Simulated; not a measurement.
## LiBr (P-3m1) at 2 levels of theory

One geometry, relaxed with PBE; plane waves with PAW potentials, scalar-relativistic. No spin polarisation. Gaps are the least over mesh and band path; pressure is positive in compression, and isn't given for hybrids.

Space group P-3m1 (No. 164). a = 4.239 Å, b = 4.239 Å, c = 12.899 Å, α = 90.00°, β = 90.00°, γ = 120.00°
| atom | site | symmetry | x | y | z |
| --- | --- | --- | --- | --- | --- |
| Li | 2c | 3m. | 0.0000 | 0.0000 | 0.8110 |
| Br | 2d | 3m. | 0.3333 | 0.6667 | 0.8119 |

```tsv
level	cutoff (eV)	k mesh	gap (eV)	pressure (GPa)
PBE	420	6×6×2	4.92	0.0
```

Problem. What comes out on the same cell with HSE06?

Solution.
| level | cutoff (eV) | k mesh | gap (eV) | pressure (GPa) |
| --- | --- | --- | --- | --- |
| HSE06 | 420 | 6×6×2 | 6.05 | - |

The cell holds layers, chains or molecules and no dispersion correction was added, so their binding is poorly described.

Another cell of LiBr relaxed alike, in Pbcn, lies 84 meV/atom lower, so this cell isn't the stable form at this level.

It was reached by relaxing an invented guess, and it needn't be the stable form of this composition.

Wall time of the runs, where recorded: PBE single point (4 atoms), 42 s; HSE06 single point (4 atoms), 2.3 min; PBE cell relaxation (2 runs, 4 to 16 atoms), 5.8 s to 9.5 min each. They ran on one thread of Arm Neoverse V1. Each time covers all that its run computed. The hosts were shared, so the times are rough. The program was a development build.
